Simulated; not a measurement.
Crystal: SnS.

```
Sn S
1.0
     1.85431   -2.65031    0.00000
     1.85431    2.65031    0.00000
     0.00000    0.00000    5.19418
Sn S
1 1
Direct
  0.00000 0.00000 0.00000
  0.50000 0.50000 0.50000
```

The cell was built by a generator and needn't be a form met in nature.

- Program: an electronic-structure code
- Task: relaxation of cell and atoms
- Functional: PBEsol
- Dispersion: D3(BJ)
- Potentials or basis: built-in PAW
- Cutoff: 420 eV (not typed: the program's choice for these potentials)
- k mesh: 9 × 9 × 5
- Occupations: fermi-dirac, width 0.05 eV
- Spin: no spin polarisation

At the start: volume 25.53 Å³/atom.

Q: How do energy, volume and symmetry change on relaxing?

A: It ends after 18 steps and the volume is 20.15 Å³/atom (-21.0 %); space group Cmmm (No. 65, to 0.05 Å).

Step by step:
| step | energy change (eV) | largest force (eV/Å) | volume (Å³) |
| --- | --- | --- | --- |
| 1 | 0.0000 | 0.0000 | 51.05 |
| 2 | -0.3120 | 0.0000 | 46.48 |
| 3 | -0.5125 | 0.0000 | 42.81 |
| 4 | -0.6409 | 0.0000 | 40.51 |
| 5 | -0.8556 | 0.0000 | 39.69 |
| 6 | -0.9969 | 0.0000 | 39.11 |
| 7 | -1.1038 | 0.0000 | 42.40 |
| 8 | -1.1530 | 0.0000 | 43.58 |
| 9 | -1.1667 | 0.0000 | 43.26 |
| 10 | -1.1929 | 0.0000 | 41.93 |
| 11 | -1.2186 | 0.0000 | 40.95 |
| 12 | -1.2373 | 0.0000 | 39.87 |
| 13 | -1.2384 | 0.0000 | 40.29 |
| 14 | -1.2384 | 0.0000 | 40.32 |
| 15 | -1.2447 | 0.0000 | 40.32 |
| 16 | -1.2456 | 0.0000 | 40.34 |
| 17 | -1.2457 | 0.0000 | 40.31 |
| 18 | -1.2458 | 0.0000 | 40.31 |

Final structure:
```xyz
2
Lattice="2.2768 -2.5406 0.0000 2.2768 2.5406 0.0000 0.0000 0.0000 3.4842" Properties=species:S:1:pos:R:3 pbc="T T T"
Sn    0.0000    0.0000    0.0000
S     2.2768    0.0000    1.7421
```

Caveat: the volume moved by over 15 %; the plane-wave basis is chosen anew once the cell has moved, so the energies of steps on either side of that aren't comparable; pairwise dispersion overbinds metals, which lowers pressure and volume; the PAW data sets come from PBE, with cores solved anew for the run's functional, which leaves a small shift of forces and pressure.

Timing: the PBEsol+D3(BJ) cell relaxation behind this (2 atoms in its input) took 36 s on 2 threads of Arm Neoverse V1, with a peak memory of 0.36 GiB. Launch command: `dft run input.yaml --threads 2 --pin off --max-ram 5632MiB --backend cpu --events-out ev --progress --plain --runs-dir out`. The host was shared with other jobs. The program was a development build.
